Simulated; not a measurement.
# Two states of CoPtO2

```
Pt Co O
1.0
     1.42512    2.45980   -0.00313
    -1.43641    2.46632   -0.00231
     0.00204   -1.64861    5.99907
Pt Co O
1 1 2
Direct
  0.88292 0.97631 0.98347
  0.51648 0.60515 0.52871
  0.02748 0.11817 0.33631
  0.94451 0.94214 0.68276
```

The numbers come from plane-wave PAW DFT: PBE, with U_eff = 6.29 eV on Co d (all-electron-ortho-atomic projectors), 420 eV, 7×7×3 (shifted by 0.5, 0.5, 0 steps) k points, fermi-dirac occupations (width 0.0196 eV). Nothing was relaxed.

State A: no moments (no spin polarisation). State B: Co2 up (collinear spin).

Problem. Compare the two self-consistent states.

Solution. State B is lower by 90.1 meV an atom at zero smearing.

| state | free energy (meV/atom) | largest moment in a small sphere (μB) | net moment (μB/cell) | gap on mesh (eV) | pressure (GPa) | largest force (eV/Å) |
| --- | --- | --- | --- | --- | --- | --- |
| A | 90.2 | 0.00 | 0.00 | metal | 10.4 | 4.56 |
| B | 0.0 | 2.12 | 2.06 | metal | 27.1 | 4.86 |

Origin: a cell with some sites substituted, so it need not be a known compound. Caveats: another magnetic order, which this cell may not hold, can open a gap; the k mesh is coarse if the cell is a metal; atoms or cell far from equilibrium; odd electron count without spin polarisation, so a magnetic state may lie lower.

Run times: of two timed runs behind this (inputs of 4 atoms), the shorter needed 62 s of wall time and the longer 99 s, on one thread (processor not recorded). The program was a development build.
